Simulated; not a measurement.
Theory: DFT PBE, scalar-relativistic, plane waves, PAW. Cutoff 420 eV, Γ-centred meshes of about 0.25 Å⁻¹ or finer for metals and 0.3 Å⁻¹ for insulators (2π included), Gaussian smearing. No spin polarisation.

Structures of BP2, relaxed with PBE:

#1.

Space group P-3m1 (No. 164). a = 3.281 Å, b = 3.281 Å, c = 9.493 Å, α = 90.00°, β = 90.00°, γ = 120.00°
| atom | site | symmetry | x | y | z |
| --- | --- | --- | --- | --- | --- |
| B | 2d | 3m. | 0.6667 | 0.3333 | 0.7302 |
| P | 2d | 3m. | 0.6667 | 0.3333 | 0.9391 |
| P | 2c | 3m. | 0.0000 | 0.0000 | 0.6699 |

#2.

Space group P-1 (No. 2). a = 3.274 Å, b = 5.009 Å, c = 5.500 Å, α = 74.83°, β = 89.28°, γ = 74.46°
```
atom  site  symmetry       x       y       z
   B    2i         1  0.4836  0.0531  0.8355
   P    2i         1  0.5077  0.4563  0.7047
   P    2i         1  0.0488  0.9097  0.7059
```

#3.

Space group P3m1 (No. 156). a = 3.263 Å, b = 3.263 Å, c = 8.869 Å, α = 90.00°, β = 90.00°, γ = 120.00°
| atom | site | symmetry | x | y | z |
| --- | --- | --- | --- | --- | --- |
| B | 1a | 3m. | 0.0000 | 0.0000 | 0.3370 |
| B | 1c | 3m. | 0.6667 | 0.3333 | 0.0420 |
| P | 1a | 3m. | 0.0000 | 0.0000 | 0.5597 |
| P | 1c | 3m. | 0.6667 | 0.3333 | 0.2649 |
| P | 1b | 3m. | 0.3333 | 0.6667 | 0.9694 |
| P | 1c | 3m. | 0.6667 | 0.3333 | 0.6941 |

With PBE the energies per atom relative to #1 are: #2 +24 meV, #3 −153 meV.

Question: What do the differences become with r2SCAN (500 eV) at these PBE geometries?

Answer: The order stays #3 < #1 < #2.

```csv
cell,group,"coarse PBE screen (meV/atom, to 10)","PBE, fine mesh (meV/atom)",r2SCAN at the PBE cell (meV/atom),r2SCAN pressure (GPa),gap PBE (eV),gap r2SCAN (eV)
#1,P-3m1,0,0,0,-1.2,0.00,0.00
#2,P-1,10,24,30,-1.0,0.00,0.00
#3,P3m1,-150,-153,-163,-1.1,0.00,0.00
```

Energies count from #1, gaps are read on the mesh, and pressure is positive in compression.

The k mesh leaves some 4 meV/atom of noise in the energy of each metallic cell. No dispersion correction is applied, so the spacing and binding between layers, chains or molecules are poorly described (P-3m1, P3m1), and this can change margins and order among such cells. With atoms moved at random, #3 came back. #1 and #2 had no clear such test and can be saddle points.

Wall-clock times, where recorded: r2SCAN single point (3 runs, 6 atoms), 23 to 44 s each on one thread; PBE cell relaxation (3 runs, 6 atoms), 39 s to 2.8 min each on one thread; PBE phonon run, 6.6 min on 3 threads. They ran on Intel Xeon at 2.7 GHz. Launch command of the longest: `dft run input.yaml --threads 3 --pin off --max-ram 7680MiB --backend cpu --events-out ev --progress --plain --runs-dir out`. Each time covers all that its run computed. The hosts were shared, and the program was a development build.
